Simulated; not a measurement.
# Structure optimisation: sodium, omega (AlB2-type)

The calculation used DFT, BLYP, plane waves (420 eV) with PAW, scalar-relativistic. (PAW data from PBE, frozen cores regenerated.)

k-point mesh 6×6×9, Fermi-Dirac smearing 0.1 eV, no spin polarisation. Cell and atoms relax.

Starting structure:

```
Na
1.0
     5.97301    0.00000    0.00000
    -2.98651    5.17278    0.00000
     0.00000    0.00000    3.66146
Na
3
Direct
  0.00000 0.00000 0.00000
  0.33333 0.66667 0.50000
  0.66667 0.33333 0.50000
```

The pressure at the start is 0.0 GPa. By how much does the volume change?

From 37.71 to 37.72 Å³ per atom, 0.0 %. The final cell has a = 6.036 Å, c = 3.586 Å (c/a = 0.594).

How much energy does the relaxation gain?

1.0 meV per atom.

Cost: the BLYP relaxation behind this (3 atoms in its input) took 5 s of wall time on 2 threads of Intel Xeon 6975P-C (Granite Rapids). The host was shared, so the time is rough. The program was a development build.
